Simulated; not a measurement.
Input

```yaml
crystal:
  lattice:
    - [2.4824367571, 0.0, 0.0]
    - [-1.2412183786, 2.1498532949, 0.0]
    - [0.0, 0.0, 4.0826416205]
  atoms:
    - { symbol: Ni, position: [0.3333333333, 0.6666666667, 0.25] }
    - { symbol: Ni, position: [0.6666666667, 0.3333333333, 0.75] }
hamiltonian:
  xc: pbe
  pseudopotentials:
    kind: paw
    paw:
      Ni: "pseudopotentials/Ni.paw"
basis:
  ecutwfc: 420
  fft_grid_basis: typed
kpoints:
  mp_grid: { grid: [24, 24, 13], shift: [0, 0, 0] }
magnetization:
  spin_polarized: false
scf:
  occupations: { method: fermi_dirac, width: 0.1 }
```

Output

```
Engine: dft, x86_64-unknown-linux-gnu
Pseudopotentials: kind: paw
Pseudopotential: Ni, paw, valence charge 18, recommended cutoff 420 eV (normal) 
Functional definition: PBE
  parameter kappa = 0.804
  parameter beta = 0.06672455060314922
  exchange = pbe_x(kappa = kappa, mu = beta*pi^2/3)
  correlation = pbe_c(beta = beta)
Crystal: 2 atoms, lattice volume = 21.789 Å³
Basis set: ecut = 420 eV, 391 PW (Γ)
Bands: 22, of which v1, the nominal top of the filled ones, is band 18 counted from 1 (17 counted from 0)
Symmetry: 24 space group operations
Space group: P63/mmc (ITA 194), of the structure as read, at distance tolerance 2.8e-5 Å
k-points: 427 of 7488
Non-local potential: Ni, projectors of the file, l = 0: 3, l = 1: 2, l = 2: 3, l = 3: 1
PAW form: soft (Blöchl's): semilocal exchange-correlation on the pseudo side does not see the compensation charge
PAW one-centre angular grid: Ni, 590 points (default); XC on 64 Gauss nodes
Initial density: superposition of atomic densities (neutral atoms: chi_scale 0, normalization atom), corrected by the library's trained network
Initial wavefunctions: pseudopotential atomic-orbital guess
Functional: x = pbe(κ = 0.804, μ = 0.2195149727645171), c = pbe(β = 0.06672455060314922)
SCF iter   1: F=—  HF=-11679.380746 eV  |F-HF|=—  |Δ(HF+E_count)|=         —  Δρ=4.33e-3  dr2=8.92e-4  ethr=1.77e-3  ⟨swp⟩=4.5  Hψ=34308  notcnv=0
SCF iter   2: F=—  HF=-11679.381045 eV  |F-HF|=—  |Δ(HF+E_count)|=   2.99e-4  Δρ=1.54e-3  dr2=1.70e-4  ethr=2.48e-6  ⟨swp⟩=2.1  Hψ=20389  notcnv=0
SCF iter   3: F=—  HF=-11679.381180 eV  |F-HF|=—  |Δ(HF+E_count)|=   1.36e-4  Δρ=4.90e-4  dr2=1.16e-5  ethr=4.72e-7  ⟨swp⟩=2.3  Hψ=12685  notcnv=0
SCF iter   4: F=—  HF=-11679.381202 eV  |F-HF|=—  |Δ(HF+E_count)|=   2.19e-5  Δρ=1.35e-4  dr2=1.50e-6  ethr=3.22e-8  ⟨swp⟩=2.1  Hψ=14144  notcnv=0
iter 5 did not close the SCF: its close was put off for the readings that it lacked (scf_convergence_deferred on its scf_iter line)
SCF iter   5: F=-11679.381203 eV  HF=-11679.381203 eV  |F-HF|=8.39e-9  |Δ(HF+E_count)|=   8.90e-7  Δρ=1.62e-5  dr2=1.20e-8  ethr=4.16e-9  ⟨swp⟩=2.0  Hψ=14127  notcnv=0
SCF iter   6: F=-11679.381203 eV  HF=-11679.381203 eV  |F-HF|=1.22e-10  |Δ(HF+E_count)|=   9.74e-9  Δρ=1.41e-6  dr2=1.02e-10  ethr=3.34e-11  ⟨swp⟩=1.3  Hψ=27405  notcnv=0
SCF 1 converged in 6 iterations: F = -11679.381203 eV  dr2 = 1.02e-10
SCF converged after 6 iterations
Free energy (F): -11679.381203 eV
Harris-Foulkes:  -11679.381203 eV  (|F-HF|=1.22e-10)
Internal energy: -11679.191182 eV  (E = F + TS)
E sigma→0 (E₀):  -11679.286192 eV
Entropy (-TS):   -0.190022 eV (-95.011 meV/atom)
Fermi energy:    18.001572 eV
--- Per-component energies (eV) ---
  E_band       = -567.705515
  E_kinetic    = 564.658896
  E_local      = -6881.910833  (includes V_loc(G=0)·N_el)
  E_nonlocal   = 1272.104687
  E_hartree    = 2873.789342
  E_xc         = -169.505344
  E_vxc        = -218.574136  (∫ρ·V_xc dr)
  E_paw        = -3259.992035  (= ΣΔE_a)
  E_vpaw       = -1051.563354  (= ΣTr[D̂ρ^β])
  E_aug_tail   = 0.001026  (compensation charges beyond the density's cutoff)
  E_ewald      = -6078.336920
  E_smearing   = -0.190022  (= −TS)
  E_closure    = -0.000000  (closes the sum)
  Σ components = -11679.381203   (vs F -11679.381203, Δ=0.00e0)
```

Command:

```sh
dft run input.yaml --threads 1 --pin off --max-ram 3584MiB --backend cpu --events-out ev --progress --plain --runs-dir out
```

On 1 thread of Intel(R) Xeon(R) Platinum 8259CL CPU @ 2.50GHz (Skylake/Cascade Lake) (shared host) this took about 13 s of wall time and 11 s of CPU time.
